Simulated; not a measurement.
## Cu₃Pt: from a trial structure to a relaxed crystal

Theory: DFT PBE, scalar-relativistic, plane waves, PAW. Cutoff 420 eV, Γ-centred k mesh, Gaussian smearing, no spin polarisation in the final step.

A relaxed cell is given with its space group left out.

```
Cu Pt
1.0
     0.00000    2.96455    2.96455
     2.96455    0.00000    2.96455
     2.96455    2.96455    0.00000
Cu Pt
3 1
Direct
  0.50000 0.50000 0.50000
  0.25000 0.25000 0.25000
  0.75000 0.75000 0.75000
  0.00000 0.00000 0.00000
```

Energies over the elements count from the elements' standard structures at the same level, with no empirical corrections.

Problem. What space group does it have?

Solution. Fm-3m (No. 225). Conventional cell: a = 5.929 Å. Around Cu on Wyckoff site b (1 atom of the primitive cell) lie 8 Cu at 2.57 Å and 6 Pt at 2.96 Å; Cu on Wyckoff site c (2 atoms of the primitive cell) has 4 Cu at 2.57 Å, 4 Pt at 2.57 Å and 6 Cu at 2.96 Å; Pt has 8 Cu at 2.57 Å and 6 Cu at 2.96 Å.

Problem. How far does it lie from the elements in energy?

Solution. -0.08 eV/atom.

Problem. Is it a metal?

Solution. Yes, bands cross the Fermi level on the 14×14×14 mesh.

The final run used a 14×14×14 mesh on its 4-atom cell and 0.10 eV smearing. For metals, differences of a few meV/atom aren't resolved. Spin–orbit coupling is left out. The cell came from a trial start, so Cu₃Pt may not exist in this structure.

Cost: 3 runs of about 0.94 core-minutes in all, on Arm Neoverse V1 (shared hosts).